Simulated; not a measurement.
The numbers come from plane-wave PAW DFT: PBE, no spin polarisation, 420 eV, 9×9×4 Γ-centred k points, fermi-dirac occupations (width 0.1 eV). Nothing was relaxed.

Computed maps in the lattice plane spanned by a (left to right, 3.68 Å, 11 points from zero) and b (bottom to top, 3.68 Å, 11 points from zero), 90° apart, at height 0.000 along c. The fields are smooth PAW ones with compensation charges, not the true ones near nuclei.

Valence density. Digits on a logarithmic scale: 0 up to 0.03 e/Å³, each further digit a factor of 1.6, 9 from 1.3 e/Å³ up:
```
45665445665
66665555666
56666666666
45566556655
44565335654
44565335654
45566556655
56666666666
66665555666
45665445665
14654444564
```

ELF. Ten even steps from '0' (0.19) to '9' (0.74):
```
12784114872
47997557997
78999779998
34797227974
01572222751
01572222751
34797227974
78999779998
47997557997
12784114872
61473003741
```

Problem. The cell is HfSiSe. Which atoms lie within 0.2 Å of this plane, and where (fractions of a and b)?

Solution. Si at (0.00, 0.00), Si at (0.50, 0.50). The whole cell:
```
Se Si Hf
1.0
     3.67976    0.00000    0.00000
     0.00000    3.67976    0.00000
     0.00000    0.00000    8.17725
Se Si Hf
2 2 2
Direct
  0.00000 0.50000 0.61800
  0.50000 0.00000 0.38200
  0.00000 0.00000 0.00000
  0.50000 0.50000 0.00000
  0.00000 0.50000 0.26700
  0.50000 0.00000 0.73300
```

Origin: a known structure type with other elements, at an estimated volume, so it need not be a known compound.

Cost: the run behind this (6 atoms in its input) took 44 s of wall time on one thread (processor not recorded). The program was a development build.
